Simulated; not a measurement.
# ZrW$_{2}$: reading a single point

```yaml
crystal:
  lattice:
    - [0.00000, 3.72533, 3.72533]
    - [3.72533, 0.00000, 3.72533]
    - [3.72533, 3.72533, 0.00000]
  atoms:
    - { symbol: Zr, position: [0.00000, 0.00000, 0.00000] }
    - { symbol: Zr, position: [0.25000, 0.25000, 0.25000] }
    - { symbol: W, position: [0.62500, 0.62500, 0.62500] }
    - { symbol: W, position: [0.12500, 0.62500, 0.62500] }
    - { symbol: W, position: [0.62500, 0.62500, 0.12500] }
    - { symbol: W, position: [0.62500, 0.12500, 0.62500] }
```

Level: r2SCAN, no spin polarisation; 500 eV; 8×8×8 Γ-centred mesh; fermi-dirac occupations (width 0.1 eV); the program, fixed geometry.

**Electronic structure.** It is a metal, with about 2.7 states/eV a cell as the mean within 0.25 eV of the Fermi level, mostly W d (57 %) and Zr d (29 %).
**Stress.** The pressure is 18.1 GPa (compression positive), so with the atoms held at these fractions the cell would first expand.
**Contacts.** W–W at 2.63 Å: least valence density 0.47 e/Å³ and ELF 0.31 there. Zr–W at 3.09 Å: least valence density 0.23 e/Å³ and ELF 0.25 there. Zr–Zr at 3.23 Å: least valence density 0.15 e/Å³ and ELF 0.14 there. Both are smooth PAW fields, read partly inside the augmentation spheres.
**Charges.** Bader charges in e: Zr +1.51, W -0.75. In the mean Zr gives up most and W takes most.
**Formation energy.** -0.07 eV an atom against the elements' usual phases (free molecules for gases, crystals otherwise, with no correction for O₂ or N₂), so it is bound against them; other compounds may still compete. Relaxing would lower it.

Origin: a known structure type with other elements, at an estimated volume, so it need not be a known compound. Caveats: atoms or cell far from equilibrium.

Cost: the run behind this (6 atoms in its input) needed 2.4 min of wall time on one thread (processor not recorded). The program was a development build.
